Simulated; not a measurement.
CdClBr as a Janus 2H monolayer at its r2SCAN geometry, run in a PAW code at 4 levels of theory. No magnetic order and no zero-point or thermal motion; the cell was built from a prototype and may be hypothetical.

The PBE+SOC input:
```yaml
crystal:
  lattice:
    - [3.7839725653, 0.0, 0.0]
    - [-1.8919862827, 3.2770163688, 0.0]
    - [0.0, 0.0, 30.2394911224]
  atoms:
    - { symbol: Cd, position: [0.3333333333, 0.6666666667, 0.2996487711] }
    - { symbol: Cl, position: [0.6666666667, 0.3333333333, 0.3518296171] }
    - { symbol: Br, position: [0.6666666667, 0.3333333333, 0.2413937799] }
  periodic: [true, true, false]
kpoints:
  mp_grid: { grid: [12, 12, 1] }
  band_path:
    path: [[0.0, 0.0, 0.0], [0.5, 0.0, 0.0], [0.3333333333, 0.3333333333, 0.0]]
    npoints: 1
hamiltonian:
  xc: pbe
scf:
  occupations: { method: fixed }
  n_extra_bands: 8
magnetization:
  noncollinear: true
  spin_orbit: true
output:
  forces: true
  stress: true
  eigenvalues: true
```

Main results, then, where recorded, the levels near the gap in eV from the Fermi energy (columns number the bands from 0), one row a point of the path (Γ, M, K):
```
Crystal: 3 atoms, lattice volume = 374.974 Å³
Symmetry: 6 space group operations + 6 with time reversal
Magnetic group: BNS 156.50 (UNI 1280)
```
```
Basis set: ecut = 420 eV, 7373 PW (Γ)
Bands: 42, of which v1, the nominal top of the filled ones, is band 34 counted from 1 (33 counted from 0)
k-points: 19 of 144 (time reversal used)
Free energy (F): -12122.769661 eV
Fermi energy:    -7.016323 eV
--- Forces (eV/Å), atoms counted from 1 ---
  atom   1  Cd      0.00000      0.00000      0.01571
  atom   2  Cl      0.00000      0.00000      0.14932
  atom   3  Br      0.00000      0.00000    -0.16506
--- 2D stress c σ (N/m, compression-positive) ---
        0.881728       0.000000       0.000000
        0.000000       0.881728       0.000000
        0.000000       0.000000       0.000000
  P = ½ c Tr σ = 0.8817 N/m
```
```tsv
band_28	band_29	band_30	band_31	band_32	band_33	band_34	band_35	band_36	band_37	band_38	band_39
-1.094	-1.094	-0.345	-0.345	0.000	0.000	2.388	2.388	5.669	5.669	6.629	6.629
-1.785	-1.785	-0.718	-0.718	-0.508	-0.508	3.289	3.289	5.133	5.133	7.185	7.185
-2.391	-2.380	-1.624	-1.457	-0.548	-0.525	3.776	3.872	5.097	5.182	8.337	8.563
```

The PBE+SOC gap is direct at Γ: 2.39 eV.

Q: Another run on the same cell gave
```
Basis set: ecut = 500 eV, 9387 PW (Γ)
Bands: 21, of which v1, the nominal top of the filled ones, is band 17 counted from 1 (16 counted from 0)
k-points: 19 of 144 (time reversal used)
Free energy (F): -12147.757390 eV
Fermi energy:    -7.570562 eV
--- Forces (eV/Å), atoms counted from 1 ---
  atom   1  Cd      0.00000      0.00000      0.00024
  atom   2  Cl      0.00000      0.00000      0.00020
  atom   3  Br      0.00000      0.00000    -0.00045
--- 2D stress c σ (N/m, compression-positive) ---
       -0.002607       0.000000       0.000000
        0.000000      -0.002607       0.000000
        0.000000       0.000000       0.000000
  P = ½ c Tr σ = -0.0026 N/m
```
```tsv
band_14	band_15	band_16	band_17	band_18	band_19
-1.022	0.000	0.000	3.064	6.664	7.549
-1.665	-0.463	-0.451	3.993	5.804	8.050
-2.311	-1.409	-0.384	4.538	5.787	9.502
```
Which level of theory and mesh gave it?

A: It is r2SCAN, on 12×12×1; the blocks that differ from the first input, but for the band path:
```yaml
hamiltonian:
  xc: r2scan
scf:
  occupations: { method: fixed }
  n_extra_bands: 4
```
(magnetization left out)
With r2SCAN the gap is 3.06 eV and direct, at Γ. The mean stress is close to zero (0.00 N/m).

Q: Another run on the same cell gave
```
Basis set: ecut = 420 eV, 7373 PW (Γ)
Bands: 21, of which v1, the nominal top of the filled ones, is band 17 counted from 1 (16 counted from 0)
k-points: 7 of 36 (time reversal used)
hybrid outer 1: dexx = +1.648e-2 eV, tail = 5.12e-5 eV
hybrid outer 2: dexx = +9.295e-7 eV, tail = 3.73e-8 eV, Δε = 3.57e-3 eV, ΔF = 2.12e-2 eV/Å
hybrid outer 3: dexx = +5.217e-10 eV, tail = 4.51e-10 eV, Δε = 1.78e-4 eV, ΔF = 3.65e-4 eV/Å
Free energy (F): -12125.578291 eV
Fermi energy:    -8.375652 eV
--- Forces (eV/Å), atoms counted from 1 ---
  atom   1  Cd      0.00000      0.00000      0.00371
  atom   2  Cl      0.00000      0.00000    -0.06055
  atom   3  Br      0.00000      0.00000      0.05686
--- 2D stress c σ (N/m, compression-positive) ---
        0.168797       0.000000       0.000000
        0.000000       0.168797       0.000000
        0.000000       0.000000       0.000000
  P = ½ c Tr σ = 0.1688 N/m
```
```tsv
band_14	band_15	band_16	band_17	band_18	band_19
-1.145	0.000	0.000	4.384	7.681	8.303
-1.828	-0.538	-0.507	5.427	7.108	9.316
-2.521	-1.565	-0.451	6.029	7.134	10.730
```
Which level of theory and mesh gave it?

A: It is PBE0, judged by the exchange loop and the size of the gap (a near hybrid could fit too), on 6×6×1; the blocks that differ from the first input, but for the band path:
```yaml
kpoints:
  mp_grid: { grid: [6, 6, 1] }
hamiltonian:
  xc: pbe0
scf:
  occupations: { method: fixed }
  n_extra_bands: 4
```
(magnetization left out)
With PBE0 the gap is 4.38 eV and direct, at Γ. The mean stress, +0.2 N/m, is small, and the program warns that its thresholds are loose for a hybrid's stress.

Q: Another run on the same cell gave
```
Basis set: ecut = 420 eV, 7373 PW (Γ)
Bands: 21, of which v1, the nominal top of the filled ones, is band 17 counted from 1 (16 counted from 0)
k-points: 7 of 36 (time reversal used)
hybrid outer 1: dexx = +8.029e-1 eV, tail = 7.55e-3 eV
hybrid outer 2: dexx = +3.234e-4 eV, tail = 9.97e-5 eV, Δε = 4.65e-2 eV, ΔF = 1.05e-1 eV/Å
hybrid outer 3: dexx = +6.732e-6 eV, tail = 8.84e-7 eV, Δε = 1.07e-2 eV, ΔF = 1.31e-2 eV/Å
hybrid outer 4: dexx = +6.717e-8 eV, tail = 1.17e-8 eV, Δε = 1.05e-3 eV, ΔF = 4.79e-3 eV/Å
hybrid outer 5: dexx = +7.838e-10 eV, tail = 3.36e-10 eV, Δε = 1.06e-4 eV, ΔF = 3.09e-4 eV/Å
Free energy (F): -12009.309222 eV
Fermi energy:    -11.056571 eV
--- Forces (eV/Å), atoms counted from 1 ---
  atom   1  Cd      0.00000      0.00000      0.02018
  atom   2  Cl      0.00000      0.00000      0.28190
  atom   3  Br      0.00000      0.00000    -0.30204
--- 2D stress c σ (N/m, compression-positive) ---
        3.048833       0.000000       0.000000
        0.000000       3.048833       0.000000
        0.000000       0.000000       0.000000
  P = ½ c Tr σ = 3.0488 N/m
```
```tsv
band_14	band_15	band_16	band_17	band_18	band_19
-1.729	0.000	0.000	10.279	11.349	11.441
-2.491	-0.793	-0.688	11.677	12.871	14.772
-3.060	-2.083	-0.680	12.524	12.927	15.931
```
Which level of theory and mesh gave it?

A: It is Hartree-Fock, judged by the exchange loop and the size of the gap (a near hybrid could fit too), on 6×6×1; the blocks that differ from the first input, but for the band path:
```yaml
kpoints:
  mp_grid: { grid: [6, 6, 1] }
hamiltonian:
  xc: hf
scf:
  occupations: { method: fixed }
  n_extra_bands: 4
```
(magnetization left out)
The Hartree-Fock gap is direct at Γ: 10.28 eV. The mean in-plane stress at these positions is +3.0 N/m, compression counted positive. (The program warns that its thresholds are loose for a hybrid's stress.)

The hybrids run on coarser meshes, which limits their stresses and small splittings of levels.

Totals of different functionals, or with and without spin-orbit coupling, can't be compared.

Only the levels marked +SOC include spin-orbit coupling.

For some runs the program warns that the potential is rough where the density is thin, which bears on empty states near the vacuum.

Time and hardware: 7 timed runs behind this (inputs of 3 atoms) took 15 s to 5.2 min of wall time each (median 62 s), on 4 threads of Arm Neoverse N1. Of these: PBE band structure, 15 s; r2SCAN single point, 26 s; PBE relaxation, 62 s; r2SCAN relaxation, 93 s; PBE0 single point, 5.2 min. Launch command: `dft run input.yaml --threads 4 --pin off --max-ram 5529MiB --backend cpu --events-out ev --progress --plain --runs-dir out`. The times give a sense of scale, and aren't a controlled comparison. The hosts were shared with other jobs. The program was a development build.
